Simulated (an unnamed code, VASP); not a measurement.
Two plane-wave programs on ZrN

```
Zr N
1.0
     3.24925    0.00000    0.00000
     0.00000    3.24925    0.00000
     0.00000    0.00000   16.29756
Zr N
2 2
Direct
  0.00000 0.00000 0.43475
  0.50000 0.50000 0.56525
  0.50000 0.50000 0.42827
  0.00000 0.00000 0.57173
```

Alike in both runs: functional PBE; k mesh 12 × 12 × 1; occupations methfessel-paxton of order 1, width 0.1 eV; no spin polarisation.

The unnamed code relaxed the structure, and its values are those at the end. VASP's run is a single point on that final structure, the one shown.

|  | VASP | unnamed code |
| --- | --- | --- |
| version | VASP 6.6.1 | unnamed code |
| potentials or method | VASP PAW PBE potentials, release 64 (Zr_sv, N) | scalar-relativistic, plane waves, PAW |
| plane-wave cutoff (eV) | 520 | 420 |
| valence electrons in the cell | 34 | 34 |

The unnamed code gave:

| Item | Value |
| --- | --- |
| gap on the k mesh at the Fermi level (eV) | none |
| rms of the force components (eV/Å) | 0.002 |

**Question.** What did VASP give for the same quantities?

**Answer.** gap on the k mesh at the Fermi level (eV): none; rms of the force components (eV/Å): 0.007.

A gap of «none» marks a metal or a gap that the smearing closes. The unnamed code warned: «vacuum_below_fermi».

Time and hardware:

|  | unnamed code | VASP |
| --- | --- | --- |
| wall time | 14 s | not given |
| run on | 4 threads | 1 core |
| processor | Intel Xeon 6975P-C (Granite Rapids) | Intel Xeon Platinum 8559C (Emerald Rapids) |
| launch command | `dft run input.yaml --threads 4 --pin off --max-ram 10240MiB --backend cpu --events-out ev --progress --plain --runs-dir out` | `mpirun -np 1 vasp_std > vasp.out` |

Each time is that of a single run on a shared host, so it is rough. The unnamed code's time covers its whole relaxation, of 6 steps. The unnamed code was a development build. These times show the scale of the cost.
